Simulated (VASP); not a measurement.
# MgO in VASP: relaxation of the atoms with PBEsol

Aim: the relaxation of the atoms of MgO with PBEsol.

Program: VASP 6.6.1. These are calculated values, not measurements. Logs are shortened: lines on timing, memory, paths and dates and some standing lists are left out, and cuts for length are marked.

## 1. The slab as given

The cell holds a slab with vacuum, 10 atoms: a = 2.980 Å, b = 2.980 Å, c = 23.428 Å, α = 90.00°, β = 90.00°, γ = 90.00°.

The cell was built by a generator and needn't be a form met in nature.

## 2. Relaxation of the atoms, PBEsol

Contents of INCAR:

```
PREC = Accurate
ENCUT = 520
EDIFF = 1E-7
ISMEAR = 1
SIGMA = 0.2
LREAL = False
LASPH = True
NELM = 100
ALGO = Fast
ISIF = 2
LWAVE = False
LCHARG = False
GGA = PS
IBRION = 2
NSW = 60
EDIFFG = -0.01
KPAR = 4
```

Contents of KPOINTS:

```
regular mesh
0
Gamma
  14 14 1
```

Contents of POSCAR:

```
MgO
1.0
    2.9797945473      0.0000000000      0.0000000000
    0.0000000000      2.9797945473      0.0000000000
    0.0000000000      0.0000000000     23.4280000000
Mg O
5 5
Direct
    0.0000000000      0.0000000000      0.3201297593
    0.5000000000      0.5000000000      0.4100662853
    0.0000000000      0.0000000000      0.5000028112
    0.5000000000      0.5000000000      0.5899393372
    0.0000000000      0.0000000000      0.6798758632
    0.5000000000      0.5000000000      0.3201297593
    1.0000000000      1.0000000000      0.4100662853
    0.5000000000      0.5000000000      0.5000028112
    1.0000000000      1.0000000000      0.5899393372
    0.5000000000      0.5000000000      0.6798758632
```

Potentials or basis: VASP PAW PBE potentials, release 64 (Mg, O).

Run with:

```
> cat potpaw_PBE.64/Mg/POTCAR potpaw_PBE.64/O/POTCAR > POTCAR
> mpirun -np 4 vasp_std > vasp.out
```

OUTCAR:

```text
PREC = Accurate
   ENCUT = 520
   EDIFF = 1E-7
   ISMEAR = 1
   LREAL = False
   LASPH = True
   NELM = 100
   ISIF = 2
   GGA = PS
   IBRION = 2
   NSW = 60
   EDIFFG = -0.01

 ion  position               nearest neighbor table
   1  0.000  0.000  0.320-   6 2.11   6 2.11   6 2.11   6 2.11   7 2.11   2 2.98   2 2.98   2 2.98
                             2 2.98
   2  0.500  0.500  0.410-   8 2.11   7 2.11   7 2.11   7 2.11   7 2.11   6 2.11   3 2.98   3 2.98
                             3 2.98   3 2.98   1 2.98   1 2.98   1 2.98   1 2.98
   3  0.000  0.000  0.500-   7 2.11   8 2.11   8 2.11   8 2.11   8 2.11   9 2.11   2 2.98   2 2.98
                             2 2.98   2 2.98   4 2.98   4 2.98   4 2.98   4 2.98
   4  0.500  0.500  0.590-   9 2.11   9 2.11   9 2.11   9 2.11  10 2.11   8 2.11   5 2.98   5 2.98
                             3 2.98   5 2.98   3 2.98   3 2.98   5 2.98   3 2.98
   5  0.000  0.000  0.680-  10 2.11  10 2.11  10 2.11  10 2.11   9 2.11   4 2.98   4 2.98   4 2.98
                             4 2.98
   6  0.500  0.500  0.320-   1 2.11   1 2.11   1 2.11   1 2.11   2 2.11
   7  0.000  0.000  0.410-   3 2.11   2 2.11   2 2.11   2 2.11   2 2.11   1 2.11
   8  0.500  0.500  0.500-   2 2.11   3 2.11   3 2.11   3 2.11   3 2.11   4 2.11
   9  0.000  0.000  0.590-   4 2.11   4 2.11   4 2.11   4 2.11   5 2.11   3 2.11
  10  0.500  0.500  0.680-   5 2.11   5 2.11   5 2.11   5 2.11   4 2.11

  LATTYP: Found a simple tetragonal cell.
 ALAT       =     2.9797945473
 C/A-ratio  =     7.8622870229

  Lattice vectors:

 A1 = (   2.9797945473,   0.0000000000,   0.0000000000)
 A2 = (   0.0000000000,   2.9797945473,   0.0000000000)
 A3 = (   0.0000000000,   0.0000000000,  23.4280000000)

Analysis of symmetry for initial positions (statically):
=====================================================================
 Subroutine PRICEL returns:
 Original cell was already a primitive cell.

 Routine SETGRP: Setting up the symmetry group for a
 simple tetragonal supercell.

 Subroutine GETGRP returns: Found 16 space group operations
 (whereof 16 operations were pure point group operations)
 out of a pool of 16 trial point group operations.

The static configuration has the point symmetry D_4h.

Analysis of symmetry for dynamics (positions and initial velocities):
=====================================================================
 Subroutine PRICEL returns:
 Original cell was already a primitive cell.

 Routine SETGRP: Setting up the symmetry group for a
 simple tetragonal supercell.

 Subroutine GETGRP returns: Found 16 space group operations
 (whereof 16 operations were pure point group operations)
 out of a pool of 16 trial point group operations.

The dynamic configuration has the point symmetry D_4h.

 Subroutine INISYM returns: Found 16 space group operations
 (whereof 16 operations are pure point group operations),
 and found     1 'primitive' translations

----------------------------------------------------------------------------------------

                                     Primitive cell

  volume of cell :     208.0213

  direct lattice vectors                    reciprocal lattice vectors
     2.979794547  0.000000000  0.000000000     0.335593607  0.000000000  0.000000000
     0.000000000  2.979794547  0.000000000     0.000000000  0.335593607  0.000000000
     0.000000000  0.000000000 23.428000000     0.000000000  0.000000000  0.042683968

  length of vectors
     2.979794547  2.979794547 23.428000000     0.335593607  0.335593607  0.042683968

  position of ions in fractional coordinates (direct lattice)
     0.000000000  0.000000000  0.320129759
     0.500000000  0.500000000  0.410066285
     0.000000000  0.000000000  0.500002811
     0.500000000  0.500000000  0.589939337
     0.000000000  0.000000000  0.679875863
     0.500000000  0.500000000  0.320129759
     0.000000000  0.000000000  0.410066285
     0.500000000  0.500000000  0.500002811
     0.000000000  0.000000000  0.589939337
     0.500000000  0.500000000  0.679875863

  ion indices of the primitive-cell ions
   primitive index   ion index
                 1           1
                 2           2
                 3           3
                 4           4
                 5           5
                 6           6
                 7           7
                 8           8
                 9           9
                10          10

----------------------------------------------------------------------------------------

 KPOINTS: regular mesh

Automatic generation of k-mesh.
 Grid dimensions read from file:
 generate k-points for:   14   14    1

 Generating k-lattice:

  Cartesian coordinates                     Fractional coordinates (reciprocal lattice)
     0.023970972  0.000000000  0.000000000     0.071428571  0.000000000  0.000000000
     0.000000000  0.023970972  0.000000000     0.000000000  0.071428571  0.000000000
     0.000000000  0.000000000  0.042683968     0.000000000  0.000000000  1.000000000

  Length of vectors
     0.023970972  0.023970972  0.042683968

  Shift w.r.t. Gamma in fractional coordinates (k-lattice)
     0.000000000  0.000000000  0.000000000

 Subroutine IBZKPT returns following result:
 ===========================================

 Found     36 irreducible k-points:

 Following reciprocal coordinates:
            Coordinates               Weight
  0.000000  0.000000  0.000000      1.000000
  0.071429  0.000000  0.000000      4.000000
  0.142857  0.000000  0.000000      4.000000
  0.214286  0.000000  0.000000      4.000000
  0.285714  0.000000  0.000000      4.000000
  0.357143  0.000000  0.000000      4.000000
[... 16 lines left out ...]
  0.285714  0.214286  0.000000      8.000000
  0.357143  0.214286  0.000000      8.000000
 [... further k-points ...]
   k-points           NKPTS =     36   k-points in BZ     NKDIM =     36   number of bands    NBANDS=     26
   number of dos      NEDOS =    301   number of ions     NIONS =     10
   total plane-waves  NPLWV = 103680
   dimension x,y,z NGX =    24 NGY =   24 NGZ =  180
   dimension x,y,z NGXF=    48 NGYF=   48 NGZF=  360
   ions per type =               5   5
   NGX,Y,Z   is equivalent  to a cutoff of  13.39, 13.39, 12.77 a.u.
   NGXF,Y,Z  is equivalent  to a cutoff of  26.78, 26.78, 25.55 a.u.
 SYSTEM =  unknown system
   PREC   = accura    normal or accurate (medium, high low for compatibility)
   ISTART =      0    job   : 0-new  1-cont  2-samecut
   ICHARG =      2    charge: 1-file 2-atom 10-const
   ISPIN  =      1    spin polarized calculation?
   LNONCOLLINEAR =      F non collinear calculations
   LSORBIT =      F    spin-orbit coupling
   LASPH  =      T    aspherical Exc in radial PAW
   ENCUT  =  520.0 eV  38.22 Ry    6.18 a.u.   5.54  5.54 43.56*2*pi/ulx,y,z
   NELM   =    100;   NELMIN=  2; NELMDL= -5     # of ELM steps
   EDIFF  = 0.1E-06   stopping-criterion for ELM
   LREAL  =      F    real-space projection
   EDIFFG = -.1E-01   stopping-criterion for IOM
   NSW    =     60    number of steps for IOM
   IBRION =      2    ionic relax: 0-MD 1-quasi-New 2-CG
   NFREE  =      1    steps in history (QN), initial steepest desc. (CG)
   ISIF   =      2    stress and relaxation
   ISYM   =      2    0-nonsym 1-usesym 2-fastsym
   POTIM  = 0.5000    time-step for ionic-motion
   TEBEG  =    0.0;   TEEND  =   0.0 temperature during run
   PSTRESS=    0.0 pullay stress
   NELECT =      40.0000    total number of electrons
   NUPDOWN=      -1.0000    fix difference up-down
   EMIN   =  10.00;   EMAX   =-10.00  energy-range for DOS
   EFERMI =   0.00;   METHOD = LEGACY
   ISMEAR =     1;   SIGMA  =   0.20  broadening in eV -4-tet -1-fermi 0-gaus
   EFERMI_NEDOS =   21; number of points for ismear=-14 and -15
   IALGO  =     68    algorithm
   IMIX   =      4    mixing-type and parameters
     AMIX     =   0.40;   BMIX     =  1.00
     AMIX_MAG =   1.60;   BMIX_MAG =  1.00
  volume/ion in A,a.u.               =      20.80       140.38
  Fermi-wavevector in a.u.,A,eV,Ry     =   0.944914  1.785628 12.148127  0.892862
  Thomas-Fermi vector in A             =   2.072765
   LORBIT       =      0    0 simple, 1 ext, 2 COOP (PROOUT), +10 PAW based schemes
   GGA     = PS    functional components
   LHFCALC =     F    Hartree Fock is set to
   AEXX    =    0.0000 exact exchange contribution
   IVDW    =     0    specifies the selected vdW correction
   LEPSILON=     F    determine dielectric tensor
   LRPA    =     F    only Hartree local field effects (RPA)
 conjugate gradient relaxation of ions
 non-spin polarized calculation
 RMM-DIIS sequential band-by-band and
 Methfessel and Paxton  Order N= 1 SIGMA  =   0.20
  energy-cutoff  :      520.00
  volume of cell :      208.02
 maximum number of plane-waves:      5663
 NGX is ok and might be reduce to    24
   NGX = 11   NGY = 11   NGZ = 87

--------------------------------------- Ionic step        1  -------------------------------------------

 number of electron      39.9999985 magnetization

 Free energy of the ion-electron system (eV)
  ---------------------------------------------------
  ext. energy  EPLUGINS =         0.00000000
  ---------------------------------------------------
  free energy    TOTEN  =       -61.39423180 eV

  energy without entropy =      -61.40748603  energy(sigma->0) =      -61.39864988

------------------------ aborting loop because EDIFF is reached ----------------------------------------

  FORCE on cell =-STRESS in cart. coord.  units (eV):
  Direction    XX          YY          ZZ          XY          YZ          ZX
  --------------------------------------------------------------------------------------
  -------------------------------------------------------------------------------------
  Total       -4.0511774     -4.0511774     -0.2311613      0.0000000      0.0000000     -0.0000000
  in kB      -31.2021119    -31.2021119     -1.7804011      0.0000000      0.0000000     -0.0000000
  external PRESSURE =     -21.3948750 kB  Pullay stress =       0.0000000 kB
[... 161 lines left out ...]
  energy  without entropy=      -61.4314989450  energy(sigma->0) =      -61.41996920

--------------------------------------- Ionic step        5  -------------------------------------------

 number of electron      39.9999989 magnetization

 Free energy of the ion-electron system (eV)
  ---------------------------------------------------
  ext. energy  EPLUGINS =         0.00000000
  ---------------------------------------------------
  free energy    TOTEN  =       -61.41422095 eV

  energy without entropy =      -61.43162056  energy(sigma->0) =      -61.42002082

 E-fermi :  -1.4966     XC(G=0):  -5.7117

 val. band max:       -1.5247588191   @ k =   0.0000   0.0000   0.0000
 cond. band min:       2.1618345812   @ k =   0.0000   0.0000   0.0000
 fundamental gap:      3.6865934003
 Fermi energy:        -1.4965677455

 k-point     1 :       0.0000    0.0000    0.0000
  band No.  band energies     occupation
      1     -18.5854      2.00000
      2     -18.1964      2.00000
      3     -17.6504      2.00000
      4     -17.2291      2.00000
      5     -17.1044      2.00000
      6      -5.4135      2.00000
[... 685 lines left out ...]
     25       7.4305      0.00000
     26       7.6100      0.00000

 [... further k-points ...]

------------------------ aborting loop because EDIFF is reached ----------------------------------------

  FORCE on cell =-STRESS in cart. coord.  units (eV):
  Direction    XX          YY          ZZ          XY          YZ          ZX
  --------------------------------------------------------------------------------------
  -------------------------------------------------------------------------------------
  Total       -4.0008055     -4.0008055     -0.2152318      0.0000000      0.0000000      0.0000000
  in kB      -30.8141477    -30.8141477     -1.6577122      0.0000000      0.0000000      0.0000000
  external PRESSURE =     -21.0953359 kB  Pullay stress =       0.0000000 kB
[... 25 lines left out ...]
  FREE ENERGIE OF THE ION-ELECTRON SYSTEM (eV)
  ---------------------------------------------------
  free  energy   TOTEN  =       -61.4142209470 eV

  energy  without entropy=      -61.4316205577  energy(sigma->0) =      -61.42002082

 reached required accuracy - stopping structural energy minimisation
```

Run time: 4.5 min. Hardware: 4 MPI ranks of Intel Xeon Platinum 8259CL at 2.50GHz (Skylake/Cascade Lake), shared host; peak memory 0.43 GiB.

What came out:

```
Free energy                  : -61.4142 eV
Energy gained by relaxing    : 2.0 meV/atom
Ionic steps                  : 5
Largest force after relaxing : 0.009 eV/Å
Band gap on the k mesh       : 3.69 eV, direct
```

Forces in eV/Å, atoms in the order of the input:
```
Mg   0.000  0.000  0.002
Mg   0.000  0.000  0.000
Mg   0.000  0.000  0.000
Mg   0.000  0.000  0.000
Mg   0.000  0.000 -0.002
O    0.000  0.000  0.009
O    0.000  0.000 -0.001
O    0.000  0.000  0.000
O    0.000  0.000  0.001
O    0.000  0.000 -0.009
```

Step by step:
| step | energy change (eV) | largest force (eV/Å) | pressure (GPa) |
| --- | --- | --- | --- |
| 1 | 0.0000 | 0.4357 | -2.14 |
| 2 | -0.0192 | 0.0920 | -2.11 |
| 3 | -0.0193 | 0.0952 | -2.11 |
| 4 | -0.0200 | 0.0136 | -2.11 |
| 5 | -0.0200 | 0.0090 | -2.11 |

Final structure:
```cif
data_structure
_symmetry_space_group_name_H-M 'P 1'
_symmetry_Int_Tables_number 1
_cell_length_a 2.9798
_cell_length_b 2.9798
_cell_length_c 23.4280
_cell_angle_alpha 90.000
_cell_angle_beta 90.000
_cell_angle_gamma 90.000
_cell_volume 208.02
loop_
_atom_site_label
_atom_site_type_symbol
_atom_site_fract_x
_atom_site_fract_y
_atom_site_fract_z
_atom_site_occupancy
Mg1 Mg 0.00000 0.00000 0.32113 1
Mg2 Mg 0.50000 0.50000 0.40986 1
Mg3 Mg 0.00000 0.00000 0.50000 1
Mg4 Mg 0.50000 0.50000 0.59015 1
Mg5 Mg 0.00000 0.00000 0.67887 1
O1 O 0.50000 0.50000 0.31916 1
O2 O 0.00000 0.00000 0.41031 1
O3 O 0.50000 0.50000 0.50000 1
O4 O 0.00000 0.00000 0.58970 1
O5 O 0.50000 0.50000 0.68085 1
```

Levels at points of the mesh, in eV from the valence-band top:
```
           k point  band 17  band 18  band 19  band 20  band 21  band 22  band 23  band 24
(0.00, 0.00, 0.00)    -0.14    -0.14     0.00     0.00     3.69     3.88     5.20     5.86
(0.50, 0.00, 0.00)    -0.64    -0.54    -0.26    -0.24     6.87     6.92     7.73     7.96
(0.50, 0.50, 0.00)    -1.53    -1.52    -0.58    -0.54     8.54     8.60     9.27     9.27
```

Caveat: the PAW data sets were made with another functional, which shifts forces and pressure a little.
